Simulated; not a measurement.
## Forms of Nb3WC4: one energy to predict

These are results of DFT PBE, scalar-relativistic, plane waves, PAW, not measurements. All cells share a 420 eV cutoff and Γ-centred k meshes spaced about 0.3 Å⁻¹ or finer (0.25 for metals, 2π included). No spin polarisation.

All energies are static (0 K, no zero-point motion). Rows are sorted by volume; energies count from the lowest form computed. Coordination counts C atoms around Nb and W (those within 1.25 times the shortest such distance or 1.15 times the sum of covalent radii).

| row | form | source | atoms | coordination | V (Å³/atom) | gap on mesh (eV) | ΔE (meV/atom) |
| --- | --- | --- | --- | --- | --- | --- | --- |
| 1 | P6_3/mmc | invented | 16 | Nb 6, W 6 | 11.0 | 0 | 0 |
| 2 | I4/mmm | invented | 8 | Nb 6, W 6 | 11.0 | 0 | 22 |
| 3 | Cmmm | invented | 8 | Nb 6, W 6 | 11.1 | 0 | 15 |
| 4 | Pm-3m | invented | 8 | Nb 6, W 6 | 11.1 | 0 | 33 |
| 5 | R-3m | invented | 8 | Nb 6, W 6 | 11.1 | 0 | ? |
| 6 | P4/mmm | invented | 8 | Nb 6, W 6 | 11.1 | 0 | 29 |

The cell of row 5:

```
CELL_PARAMETERS angstrom
1.57607 0.90995 10.28077
-1.57607 0.90995 10.28077
0.00000 -1.81989 10.28077
ATOMIC_POSITIONS crystal
Nb 0.25078 0.25078 0.25078
Nb 0.74922 0.74922 0.74922
Nb 0.50000 0.50000 0.50000
W 0.00000 0.00000 0.00000
C 0.62694 0.62694 0.62694
C 0.87567 0.87567 0.87567
C 0.37306 0.37306 0.37306
C 0.12433 0.12433 0.12433
```

Question: Estimate the missing energy, and say where the row ranks.

Answer: 18 meV/atom, which puts it level, within the accuracy, with row 3 and level, within the accuracy, with row 2. Counting C atoms around Nb and W, row 5 and the lowest form (row 1) both have Nb 6, W 6.

An observed structure of this formula, if there is one, may be missing.

The k mesh leaves some 4 meV/atom of noise in the energy of each metallic cell. Spin–orbit coupling, which can matter for W, is left out. Cells relaxed within their symmetry can be saddle points. Some structure types and database cells were kept out of the candidates from the start, so a known form may be missing.

Wall-clock times, where recorded: PBE cell relaxation (12 runs, 8 to 16 atoms), 12 s to 3.5 min each on one thread; PBE phonon run, 13 min on 3 threads. They ran on Arm Neoverse V2. Launch command of the longest: `dft run input.yaml --threads 3 --pin off --max-ram 7680MiB --backend cpu --events-out ev --progress --plain --runs-dir out`. Each time covers all that its run computed. The hosts were shared, so the times are rough. The program was a development build.
